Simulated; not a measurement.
## Charge transition levels of Sb started on a N site in zincblende BN

Supercell of 64 atoms (a = 7.212 Å, b = 7.212 Å, c = 7.212 Å, α = 90.00°, β = 90.00°, γ = 90.00°), the single k point (¼, ¼, ¼) without its symmetry partners, the program with PAW and plane waves, without spin–orbit coupling. Each charge state was relaxed with PBEsol; other functionals are single points on PBEsol atoms; where several starts ran, each row takes the lowest. The valence top and gap of the host come from its small cell on a dense mesh, with the band extrema sought between the mesh points, lined up by the mean potential. Energies hold the monopole and alignment terms (assumed dielectric constant 7.1) and put the Fermi level at the host's valence top.

PBEsol (host gap 4.30 eV):

| charge | energy less that of q = +1 (eV) | moment (μB) | nearest atoms to the placed atom or the middle of the vacant sites (Å) |
| --- | --- | --- | --- |
| +1 | 0.000 | 1.0 | B 1.93, B 1.93, B 1.93, B 2.00 |
| 0 | 1.604 | 0 (no spin) | B 1.92, B 1.92, B 1.92, B 1.93 |
| −1* | 7.284 | 1.0 | B 1.94, B 1.94, B 1.94, B 1.94 |

**Question.** Where do the PBEsol transition levels lie? A level (q/q′) is [E(q′) − E(q)]/(q − q′).

**Answer.** Among the charges computed, from the valence top: (+1/0) at 1.60 eV; (0/−1) at 5.68 eV (with a starred state), above the gap.

**Question.** With a host gap of 5.80 eV, estimate where HSE06 puts the levels of the charges +1, 0.

**Answer.** Among the charges computed, from the valence top: (+1/0) at 2.28 eV.

HSE06 (host gap 5.80 eV):

| charge | energy less that of q = +1 (eV) | moment (μB) | nearest atoms to the placed atom or the middle of the vacant sites (Å) |
| --- | --- | --- | --- |
| +1 | 0.000 | 1.0 | B 1.93, B 1.93, B 1.93, B 2.00 |
| 0 | 2.283 | 0 (no spin) | B 1.92, B 1.92, B 1.92, B 1.93 |

**Question.** By HSE06 the formation energies against the elements at the valence top are 15.30 eV (q = +1), 17.58 eV (q = 0). Which of these states is stable with the Fermi level 4.35 eV above the valence top?

**Answer.** E(q) + q·E_F gives 19.65 eV (q = +1), 17.58 eV (q = 0), so q = 0 (charges beyond the list could lie lower).

* the charge sits partly or wholly in a band of the host, so this cell can't place a level with this state, and a match or miss with it says little.

A level within a few tenths of an eV of an edge may be shallow, or near the edge only because that functional's gap is too small. A cell of this size at one k point can't place a shallow carrier.

Semilocal functionals tend to spread a hole or an electron that a hybrid traps, and a hybrid on PBEsol atoms lacks the distortion that traps it.

The alignment term reaches 0.48 eV here, and the levels are uncertain by a good part of that.

By PBEsol the host's top filled band at this k point lies 0.38 eV below the valence top and its lowest empty band 1.15 eV above the conduction edge. A charge in those bands shifts the levels by as much, and the point-charge term doesn't apply to it.

A level outside the gap means that one of its two charge states isn't stable for a Fermi level in the gap, in this cell.

Antimony on the nitrogen site gives a deep donor level, somewhat below mid-gap with both functionals, so of the two charges compared, the positive one is favoured only in p-type material. Sb and N share a group, so the neutral substituent needs no extra carrier to complete its four bonds. Its valence p orbitals, however, lie well above those of the much more electronegative N, which probably lifts filled Sb–B bonding states out of the valence band and lets them trap a hole. The single longer Sb–B distance in the positive state suggests that the hole weakens mainly one bond, as expected for a Jahn–Teller distortion of a partly emptied, threefold p-like level.

The formation energy of 17.58 eV for the neutral state reflects the size misfit: the B neighbours are pushed outward, yet the Sb–B bonds remain short for such a large atom. Equilibrium incorporation on this site should therefore be negligible. Whether Sb would prefer the boron site or a neighbouring vacancy remains open.

Cost: 11 of the runs behind this (inputs of 2 to 64 atoms) took 0.5 s to 12 min of wall time each (median 23 s), on 2 to 8 threads of AMD EPYC 7R13 or Arm Neoverse V2 (where recorded), plus one NVIDIA GB300 or H100 GPU for 9 of the runs. Among them: PBEsol single point (3 runs, 2 to 12 atoms), 0.5 to 3.6 s each on 7 to 8 threads, plus one NVIDIA GB300 GPU for 2 of the runs; PBEsol relaxation (64 atoms), 29 s on one NVIDIA H100 GPU, with 2 threads; HSE06 single point (5 runs, 2 to 64 atoms), 15 s to 12 min each on 2 to 8 threads, plus one NVIDIA GB300 or H100 GPU for 4 of the runs. Launch command of the longest: `dft run in.yaml --threads 8 --pin off --max-ram 118750MiB --runs-dir r --events-out ev --progress --plain --backend cuda --devices 0,`. This isn't a like-for-like benchmark. Some machines were shared, so the times are rough. The program was a development build.
